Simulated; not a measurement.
Space group P6_3/mmc (No. 194). a = 4.785 Å, b = 4.785 Å, c = 5.656 Å, α = 90.00°, β = 90.00°, γ = 120.00°
```
atom  site  symmetry       x       y       z
  Na    2d      -6m2  0.3333  0.6667  0.7500
  Cl    2c      -6m2  0.3333  0.6667  0.2500
```

Equation of state of this NaCl structure (not necessarily the ground state), with shape and atoms relaxed at each volume where symmetry leaves them free. Computed with DFT PBE, scalar-relativistic, plane waves, PAW.

Settings: cutoff 420 eV, Γ-centred mesh 6×6×4 on the computed 4-atom cell, Gaussian smearing of 0.02 eV; no spin polarisation.

```tsv
V (Å³/atom)	E − E(largest V) (meV/atom)	P (GPa)	gap on mesh (eV)
24.676	15.17	3.17	5.03
25.517	1.28	2.16	4.95
26.358	-7.74	1.31	4.88
27.199	-12.63	0.59	4.81
28.041	-14.06	-0.03	4.74
28.882	-12.53	-0.54	4.67
29.723	-8.49	-0.98	4.61
30.845	0.00	-1.45	4.54
```

**Question.** Fit a third-order Birch–Murnaghan equation, E = E0 + (9V0B0/16)·[(x − 1)³B0' + (x − 1)²(6 − 4x)] with x = (V0/V)^(2/3), to E(V).

**Answer.** V0 = 28.00 Å³/atom, B0 = 19 GPa, B0' = 4.6.

The cell was found from a structure generator's guess, not taken from experiment.

One of the runs behind this, the PBE cell relaxation (4 atoms in its input), took 35 s on one thread of Intel Xeon 6975P-C (Granite Rapids), with a peak memory of 0.37 GiB. Launch command: `dft run input.yaml --threads 1 --pin off --max-ram 2048MiB --backend cpu --events-out ev --progress --plain --runs-dir out`. The host was shared, and the program was a development build.
